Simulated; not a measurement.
## Notes on Al2HgS4

```
S Hg Al
1.0
     0.00000    5.65496    0.00000
     5.65496    0.00000    0.00000
     2.82748    2.82748   -5.24436
S Hg Al
4 1 2
Direct
  0.37000 0.38000 0.74000
  0.62000 0.11000 0.26000
  0.89000 0.88000 0.74000
  0.12000 0.63000 0.26000
  0.50000 0.50000 0.00000
  0.75000 0.25000 0.50000
  0.00000 0.00000 0.00000
```

Level: PBE, no spin polarisation; 420 eV; 5×5×5 Γ-centred mesh; fermi-dirac occupations (width 0.0379 eV); the program, fixed geometry.

Task: Is it stable against the elements?

Result: -0.73 eV an atom against the elements' usual phases (free molecules for gases, crystals otherwise, with no correction for O₂ or N₂), so it is bound against them; other compounds may still compete. Relaxing would lower it.

Task: Which orbitals make up the band edges?

Result: Within 0.7 eV of the edges, the states project mainly on S p (87 %) below the gap and on S p (26 %), Hg s (25 %) and Al s (24 %) above it.

Task: How is the charge shared?

Result: Bader charges in e: Al +2.16, Hg +0.54, S -1.22. In the mean Al gives up most and S takes most.

Task: Where is the largest force?

Result: The largest is on S3 (and as large on other atoms): 1.91 eV/Å, components (1.71, 0.52, 0.68). It makes 61° with the line to a nearest neighbour, Al7 at 2.39 Å.

Task: Is the cell too large or too small?

Result: The pressure is -2.4 GPa (compression positive), so with the atoms held at these fractions the cell would first shrink; the forces are large, so a full relaxation may end otherwise. The principal stresses -2.9, -2.9, -1.3 GPa differ, so its shape would change too.

Task: Is there a gap, and of what kind?

Result: The gap is 1.89 eV, direct at the points sampled. A semilocal functional usually gives too small a gap.

Task: What do density and ELF say about some of the short contacts?

Result: S–Hg at 2.45 Å: least valence density 0.54 e/Å³ and ELF 0.30 there. S–Al at 2.39 Å is left out, since its least density falls inside a PAW sphere. Both are smooth PAW fields, read partly inside the augmentation spheres.

Origin: a known structure type with other elements, at an estimated volume, so it need not be a known compound. Caveats: no spin-orbit coupling, which can shift this gap by tenths of an eV; atoms or cell far from equilibrium.

Timing: the run behind this (7 atoms in its input) needed 99 s of wall time on one thread (processor not recorded). The program was a development build.
